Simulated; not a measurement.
Input and command of a calculation (plane waves; scalar-relativistic PAW potentials unless the input names others):

```yaml
crystal:
  lattice:
    - [4.3383258486, 0.0, 0.0]
    - [-2.1691629243, 3.7571003948, 0.0]
    - [0.0, 0.0, 7.1355571336]
  atoms:
    - { symbol: Cd, position: [0.0, 0.0, 0.0] }
    - { symbol: Te, position: [0.3333333333, 0.6666666667, 0.25] }
    - { symbol: Cd, position: [0.0, 0.0, 0.5] }
    - { symbol: Te, position: [0.6666666667, 0.3333333333, 0.75] }
basis:
  ecutwfc: 420
kpoints:
  mp_grid: { grid: [21, 21, 12] }
hamiltonian:
  xc: pbe
scf:
  occupations: { method: gaussian, width: 0.1 }
  convergence: { dr2_threshold: 1.0e-20 }
  max_iter: 60
output:
  forces: true
  eigenvalues: true
  stress: true
```

```bash
dft run input.yaml --threads 1 --pin off --max-ram 2560MiB --backend cpu --events-out ev --progress --plain --runs-dir out
```

Abridged log:
```
Basis set: ecut = 420 eV, 2273 PW (Γ), exchange–correlation on 60×60×96 points (8 copies of the dense FFT grid, shifted against one another)
Bands: 44, of which v1, the nominal top of the filled ones, is band 36 counted from 1 (35 counted from 0)
Symmetry: 24 space group operations
k-points: 336 of 5292
SCF iter   1: F=—  HF=-30469.871853 eV  |F-HF|=—  |Δ(HF+E_count)|=         —  Δρ=1.39e-3  dr2=3.03e-3  ethr=1.77e-3  ⟨swp⟩=7.6  Hψ=59241  notcnv=0  defer=164
SCF iter   2: F=—  HF=-30469.872128 eV  |F-HF|=—  |Δ(HF+E_count)|=   2.75e-4  Δρ=5.17e-4  dr2=2.99e-4  ethr=4.20e-6  ⟨swp⟩=3.2  Hψ=31611  notcnv=0  defer=193
SCF iter   3: F=—  HF=-30469.872066 eV  |F-HF|=—  |Δ(HF+E_count)|=   6.24e-5  Δρ=1.95e-4  dr2=3.04e-5  ethr=4.16e-7  ⟨swp⟩=2.1  Hψ=25246  notcnv=0  defer=193
SCF iter   4: F=—  HF=-30469.872025 eV  |F-HF|=—  |Δ(HF+E_count)|=   4.08e-5  Δρ=7.77e-5  dr2=4.74e-6  ethr=4.22e-8  ⟨swp⟩=2.0  Hψ=26029  notcnv=0  defer=193
SCF iter   5: F=—  HF=-30469.872029 eV  |F-HF|=—  |Δ(HF+E_count)|=   3.98e-6  Δρ=2.50e-5  dr2=4.59e-7  ethr=6.59e-9  ⟨swp⟩=2.6  Hψ=24651  notcnv=0  defer=193
SCF iter   6: F=—  HF=-30469.872029 eV  |F-HF|=—  |Δ(HF+E_count)|=   1.03e-7  Δρ=4.84e-6  dr2=1.77e-8  ethr=6.38e-10  ⟨swp⟩=2.2  Hψ=23739  notcnv=0  defer=193
SCF iter   7: F=—  HF=-30469.872029 eV  |F-HF|=—  |Δ(HF+E_count)|=   2.46e-9  Δρ=3.73e-7  dr2=1.16e-10  ethr=2.46e-11  ⟨swp⟩=2.0  Hψ=24657  notcnv=0  defer=193
SCF iter   8: F=—  HF=-30469.872029 eV  |F-HF|=—  |Δ(HF+E_count)|=  2.18e-11  Δρ=4.95e-8  dr2=3.08e-12  ethr=1.62e-13 (applied; sched 1.00e-12)  ⟨swp⟩=2.1  Hψ=25539  notcnv=0  defer=514
SCF iter   9: F=—  HF=-30469.872029 eV  |F-HF|=—  |Δ(HF+E_count)|=  7.28e-12  Δρ=1.24e-8  dr2=9.78e-14  ethr=4.28e-15 (applied; sched 1.00e-12)  ⟨swp⟩=2.0  Hψ=23362  notcnv=0  defer=852
SCF iter  10: F=—  HF=-30469.872029 eV  |F-HF|=—  |Δ(HF+E_count)|=  3.64e-12  Δρ=2.15e-9  dr2=3.70e-15  ethr=1.36e-16 (applied; sched 1.00e-12)  ⟨swp⟩=2.0  Hψ=20103  notcnv=0  defer=852
SCF iter  11: F=—  HF=-30469.872029 eV  |F-HF|=—  |Δ(HF+E_count)|=    0.00e0  Δρ=3.21e-10  dr2=1.02e-16  ethr=5.15e-18 (applied; sched 1.00e-12)  ⟨swp⟩=2.0  Hψ=23921  notcnv=0  defer=852
SCF iter  12: F=—  HF=-30469.872029 eV  |F-HF|=—  |Δ(HF+E_count)|=  7.28e-12  Δρ=3.59e-11  dr2=7.41e-19  ethr=9.19e-19 (applied; sched 1.00e-12)  ⟨swp⟩=2.3  Hψ=17647  notcnv=0  defer=852
SCF iter  13: F=—  HF=-30469.872029 eV  |F-HF|=—  |Δ(HF+E_count)|=  7.28e-12  Δρ=6.03e-12  dr2=2.78e-20  ethr=9.19e-19 (applied; sched 1.00e-12)  ⟨swp⟩=1.0  Hψ=13932  notcnv=0  defer=852
SCF iter  14: F=-30469.872029 eV  HF=-30469.872029 eV  |F-HF|=0.00e0  |Δ(HF+E_count)|=  3.64e-12  Δρ=1.93e-12  dr2=3.49e-21  ethr=1.00e-12  ⟨swp⟩=6.5  Hψ=31647  notcnv=0
SCF 1 converged in 14 iterations: F = -30469.872029 eV  dr2 = 3.49e-21
SCF converged after 14 iterations
Free energy (F): -30469.872029 eV
Harris-Foulkes:  -30469.872029 eV  (|F-HF|=0.00e0)
Internal energy: -30469.866900 eV  (E = F + TS)
E sigma→0 (E₀):  -30469.869464 eV
Entropy (-TS):   -0.005129 eV (-1.282 meV/atom)
Fermi energy:    9.727324 eV
--- Forces (eV/Å), atoms counted from 1 ---
  atom   1  Cd     0.00000000     0.00000000     0.00000000
  atom   2  Te     0.00000000     0.00000000     0.00000000
  atom   3  Cd     0.00000000     0.00000000     0.00000000
  atom   4  Te     0.00000000     0.00000000     0.00000000
--- Stress (GPa, compression-positive) ---
       -0.023237       0.000000       0.000000
        0.000000      -0.023237       0.000000
        0.000000       0.000000      -0.000901
  P = ⅓ Tr σ = -0.0158 GPa (-0.158 kbar)
```

One setting here is needlessly strict: a threshold far tighter than needed (scf.convergence.dr2_threshold: not typed → 1e-20). It leaves the result as it was and can only cost iterations: the run converged in 14 SCF iterations (reference: 6) with an energy at zero smearing within 0.01 meV/atom of the reference's, pressure -0.02 GPa, largest force 0.000 eV/Å, no gap on the mesh. A reference run from the same start on usual settings converged with pressure -0.02 GPa, largest force 0.000 eV/Å, no gap on the mesh.

It took 4.7 min on 1 thread of Intel(R) Xeon(R) Processor @ 2.50GHz (Skylake/Cascade Lake), on a shared host, peak memory 1.2 GiB.